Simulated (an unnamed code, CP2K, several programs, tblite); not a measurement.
Energy against volume for NaTlTe₂ as one 4-atom ordering (P3m1) on the wurtzite lattice, at fixed shape and fractional coordinates, computed by several methods (PBE and r2SCAN, where shown, with plane waves in the unnamed code); the cell shown is that of r2SCAN. With free coordinates or axes held, a curve is too stiff, and on another method's shape its minimum isn't the method's own volume. It is trigonal, P3m1 (No. 156); a = 4.783 Å, c = 8.186 Å in the conventional setting, 40.55 Å³ an atom. Around Na lie 4 Te at 2.94–3.20 Å; around Tl lie 4 Te at 2.73–3.03 Å; around Te lie 3 Tl at 3.03 Å and 1 Na at 3.20 Å; around Te lie 1 Tl at 2.73 Å and 3 Na at 2.94 Å. Computed, not measured; no magnetism was allowed, and whether the structure is a known phase isn't checked. Energies count from each curve's lowest point; fits are third-order Birch-Murnaghan.

```cif
data_structure
_symmetry_space_group_name_H-M 'P 1'
_symmetry_Int_Tables_number 1
_cell_length_a 4.7829
_cell_length_b 4.7829
_cell_length_c 8.1865
_cell_angle_alpha 90.000
_cell_angle_beta 90.000
_cell_angle_gamma 120.000
_cell_volume 162.18
loop_
_atom_site_label
_atom_site_type_symbol
_atom_site_fract_x
_atom_site_fract_y
_atom_site_fract_z
_atom_site_occupancy
Na1 Na 0.33333 0.66667 0.98539 1
Tl1 Tl 0.66667 0.33333 0.52749 1
Te1 Te 0.33333 0.66667 0.37583 1
Te2 Te 0.66667 0.33333 0.86130 1
```

GFN2-xTB (tblite), on the shape of the cell shown, as a cluster of 16 atoms at the zone centre:
```tsv
V (Å³/atom)	E (meV/atom)
35.680	172.69
38.113	87.44
40.546	38.10
42.978	17.40
45.411	0.00
```
The lowest point is an end point, so the minimum isn't bracketed.

PBE, on the shape of its own relaxed cell:

| V (Å³/atom) | E (meV/atom) |
| --- | --- |
| 39.618 | 10.81 |
| 40.882 | 2.50 |
| 42.147 | 0.00 |
| 43.411 | 2.36 |
| 44.676 | 8.76 |

V₀ = 42.13 Å³ an atom and B₀ = 20 GPa.

PBE/SZV (CP2K), on the shape of the cell shown:
```
V (Å³/atom)  E (meV/atom)
     35.680        142.27
     38.113         58.09
     40.546         17.79
     42.978          0.00
     45.411          2.18
```
The points scatter about a smooth fit, so no fit is quoted.

Q: r2SCAN, on the shape of its own relaxed cell, gives
```
V (Å³/atom)  E (meV/atom)
     38.113         12.40
     39.329          2.91
     40.546          0.00
     41.762          2.58
     42.978          9.74
```
What equilibrium volume and bulk modulus follow?

A: V₀ = 40.55 Å³ an atom and B₀ = 24 GPa.

light PBE (260 eV, its own mesh), on the shape of the cell shown:

| V (Å³/atom) | E (meV/atom) |
| --- | --- |
| 37.302 | 70.64 |
| 38.924 | 29.00 |
| 40.546 | 18.12 |
| 42.167 | 18.38 |
| 43.789 | 0.00 |
| 45.411 | 8.80 |

The points scatter about a smooth fit, as a low cutoff and a light mesh can make them, so no fit is quoted.

Wall-clock times, where recorded: PBE single point in the unnamed code (11 runs, 4 atoms), 0.95 to 5 s each on 2 threads; r2SCAN single point in the unnamed code (5 runs, 4 atoms), 10 to 11 s each on 2 threads. They ran on Arm Neoverse V2. The times give a sense of scale, and aren't a controlled comparison. The hosts were shared with other jobs. The unnamed code was a development build.
